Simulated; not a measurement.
Structures of Na3Mo: which is lowest?

Plane-wave DFT with scalar-relativistic PAW potentials, cutoff 420 eV, Γ-centred meshes chosen by cell and gap, Gaussian smearing with energies taken to zero width. Every cell was relaxed (cell and atoms) in a run of its own, within the symmetry of its start. Functional: PBE.

Relaxed structures (starts from databases or built by putting these elements on another compound's sites):
A. Fm-3m, 4 atoms in the computed cell, a = 7.389 Å; sites (symmetry × multiplicity) Na -43m × 8 + m-3m × 4, Mo m-3m × 4; start: built
B. Pm-3m, 4 atoms in the computed cell, a = 4.630 Å; sites (symmetry × multiplicity) Na 4/mm.m × 3, Mo m-3m × 1; start: built

Task: Rank them by energy. Could pressure change the order?

Result:
```csv
structure,group,E − E(lowest) (meV/atom),V (Å³/atom),gap on mesh (eV)
B,Pm-3m,0.0,24.82,0.00
A,Fm-3m,36,25.21,0.00
```

B is lowest, 36 meV/atom under A. The lowest is also the densest of these, so pressure wouldn't bring one of the others in at first order. Other structures may lie lower than all of these, and vibrations aren't counted.

Timing: of two timed runs behind this (PBE cell relaxation; inputs of 4 atoms), the shorter took 24 s of wall time and the longer 32 s, on one thread of Arm Neoverse V1. The hosts were shared with other jobs. The program was a development build.
